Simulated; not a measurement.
# Li started on a Ti site in cubic perovskite BaTiO3, 40 atoms, charge 0

All numbers come from an electronic-structure code (PAW, plane waves, no spin–orbit coupling) at the single k point (¼, ¼, ¼) without its symmetry partners. The atoms were relaxed with PBEsol in a fixed cell; other functionals are single points on those atoms unless said otherwise. The valence top and gap of the host come from its small cell on a dense mesh, with the band extrema sought between the mesh points, lined up by the mean potential, PBEsol gap 1.81 eV, r²SCAN gap 2.22 eV.

Cell: a = 7.940 Å, b = 7.940 Å, c = 7.940 Å, α = 90.00°, β = 90.00°, γ = 90.00°.

Nearest atoms after relaxation, from the placed atom (for vacancies from the middle of the vacant sites): O at 2.06 Å, O at 2.06 Å, O at 2.06 Å, O at 2.09 Å, O at 2.10 Å, O at 2.10 Å, Ba at 3.34 Å, Ba at 3.37 Å.

Chemical potentials μ are those of reference phases of the elements at zero temperature by the same functional (the usual solids, diamond for C, grey Sn, and the molecules H2, N2, O2, F2, Cl2, Br2 and S8).

```csv
functional,E(defect) − E(host) − Σ nμ + q·E_VBM (eV),monopole (eV),alignment (eV),formation energy at E_F = VBM (eV),moment (μB),"wall time, shared host"
PBEsol,9.57,0.00,0.00,9.57,3.0,72 s on 8 threads of EPYC 9R45 (relaxation)
```

Estimate the formation energy and moment that r²SCAN gives on these atoms.

10.26 eV at E_F = VBM, moment 3.0 μB.

r²SCAN one-electron levels near the gap (the ten most localised at most), from the host's valence top:

```csv
level (eV),spin,filling,atoms sharing it,element of the atom with most weight
-0.26,down,1.00,17.2,spread
-0.21,down,1.00,15.3,spread
-0.20,down,1.00,14.8,spread
-0.02,down,0.00,16.7,spread
0.13,down,0.00,8.3,O
0.14,down,0.00,8.1,O
```

PBEsol tends to spread a hole over several anions where a hybrid would trap it on one, and single points on PBEsol atoms lack that distortion.

All elements are taken at their own reference at once; growth conditions shift these energies, within the limits that competing phases set.

The ideal cubic host may itself distort, and that gain is in these energies.

One k point and a cell of this size can leave errors of several tenths of an eV in such numbers.

Li⁺ in place of Ti⁴⁺ leaves the neutral cell three electrons short, and the moment of 3.0 μB in both functionals fits three parallel holes. These probably sit in O 2p states, which form the top of the valence band, whereas Li contributes almost nothing there. The empty levels lie too close to the band edge to tell bound acceptor states from band holes.

The listed Li–O distances are all longer than the Ti–O distance of the ideal host, while the nearest Ba atoms have moved inward. Both shifts follow from the larger size and lower charge of Li⁺, which attracts oxygen less and repels Ba²⁺ less than Ti⁴⁺ does. The large formation energy reflects the loss of strong Ti–O bonding, which a single Li⁺ can't replace, and the cost of oxidising the oxygen sublattice. It therefore says little about Li incorporation compensated by donors such as oxygen vacancies, where the holes would be filled. Without a competing low-spin solution, the preference for parallel holes remains untested.
